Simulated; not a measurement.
# ReF₃ (ReO3-type structure)

Level of theory: DFT, PBE+U (U_eff = 2 eV on Re 5d), scalar-relativistic, collinear spin; plane waves to 420 eV with PAW datasets, Γ-centred 8×8×8 mesh, 0.05 eV Gaussian smearing. The datasets are the program's generated set soft_2.

```cif
data_structure
_symmetry_space_group_name_H-M 'P 1'
_symmetry_Int_Tables_number 1
_cell_length_a 4.1093
_cell_length_b 4.1093
_cell_length_c 4.1093
_cell_angle_alpha 90.000
_cell_angle_beta 90.000
_cell_angle_gamma 90.000
_cell_volume 69.39
loop_
_atom_site_label
_atom_site_type_symbol
_atom_site_fract_x
_atom_site_fract_y
_atom_site_fract_z
_atom_site_occupancy
Re1 Re 0.00000 0.00000 0.00000 1
F1 F 0.50000 0.00000 0.00000 1
F2 F 0.00000 0.00000 0.50000 1
F3 F 0.00000 0.50000 0.00000 1
```

The cell came from substitution into a structure type; no database entry of this phase was matched, which doesn't show that none exists. The ideal cubic cell shuts out tilts of the octahedra, which such structures often take.

Magnetic state: ferromagnetic, site spin moments Re 1.07; F 0.06 μB.

The cell above was scaled in volume, with the cubic shape held. Energies are counted from the cell above.

The electronic state has lower symmetry than the lattice and leaves a non-hydrostatic stress of up to 0.2 GPa in this cell.

| V (Å³/atom) | ΔE (meV/atom) | P from the stress (GPa) |
| --- | --- | --- |
| 16.393 | 18.40 | 6.22 |
| 16.653 | 9.65 | 4.53 |
| 17.000 | 2.45 | 2.17 |
| 17.347 | 0.00 | 0.09 |
| 17.694 | 1.89 | -1.76 |
| 18.041 | 7.47 | -3.44 |
| 18.562 | 22.34 | -5.68 |
| 19.082 | 44.04 | -7.61 |

Task: Do the energies and the pressures agree? Compare −ΔE/ΔV between neighbouring points (1 meV/Å³ = 0.1602 GPa) with the mean of their pressures.

Result: 
```tsv
interval (Å³/atom)	−ΔE/ΔV (GPa)	mean P (GPa)
16.39 to 16.65	5.4	5.4
16.65 to 17.00	3.3	3.3
17.00 to 17.35	1.1	1.1
17.35 to 17.69	-0.9	-0.8
17.69 to 18.04	-2.6	-2.6
18.04 to 18.56	-4.6	-4.6
18.56 to 19.08	-6.7	-6.6
```
They differ by 0.04 GPa at most.

Task: What do the two routes give for V0, B0 and B0′?

Result: A third-order Birch–Murnaghan fit of the energies: V0 = 17.37 Å³/atom, B0 = 98 GPa, B0′ = 4.0. A polynomial of P in ln V, with B = −dP/d ln V at P = 0: V0 = 17.37 Å³/atom, B0 = 98 GPa, B0′ = 3.7. B0′ isn't converged to its last digit.

The largest spin moment goes from 1.02 to 1.14 μB along the curve.

Gaps on the mesh from the smallest volume to the largest (eV): metal, metal, metal, metal, metal, metal, metal, 0.02.

B0·V0 = 97.7 GPa × 17.37 Å³ = 10.59 eV/atom sets the scale: near the minimum ΔE ≈ ½ B0 V0 x², with x = V/V0 − 1, and a pressure of 1.0 GPa squeezes the volume by about 1 %. At the ends of the curve: x = −5.6 % predicts 16.7 meV/atom and the run gives 18.4; x = +9.9 % predicts 51.6 meV/atom and the run gives 44.0. The lopsidedness is anharmonic: atoms resist being pushed together more than being pulled apart.

The site moment grows with the volume while the cell's moment hardly changes: with less mixing between neighbours the spin density draws onto the magnetic atoms.

With a Hubbard U or exact exchange the result depends on the state in which the open shell ends, and a lower one can't be excluded. For elements this heavy, spin–orbit coupling would shift levels and gaps; it isn't included here. The program warned that the potential is rough where the density is thin (voids or gaps), so long spacings are poorly fixed. The order of the orbitals lowers the symmetry, along an axis that is one of several equivalent ones. Site moments are of spin, integrated over atomic spheres. No antiparallel order was tried.

Timing: 8 of the runs behind this (inputs of 4 atoms) took 9.9 to 39 s of wall time each (median 11 s), on 2 threads of Arm Neoverse V2. Launch command: `dft run input.yaml --threads 2 --pin off --max-ram 2662MiB --backend cpu --events-out ev --progress --plain --runs-dir out`. The hosts were shared, so the times are rough. The program was a development build.
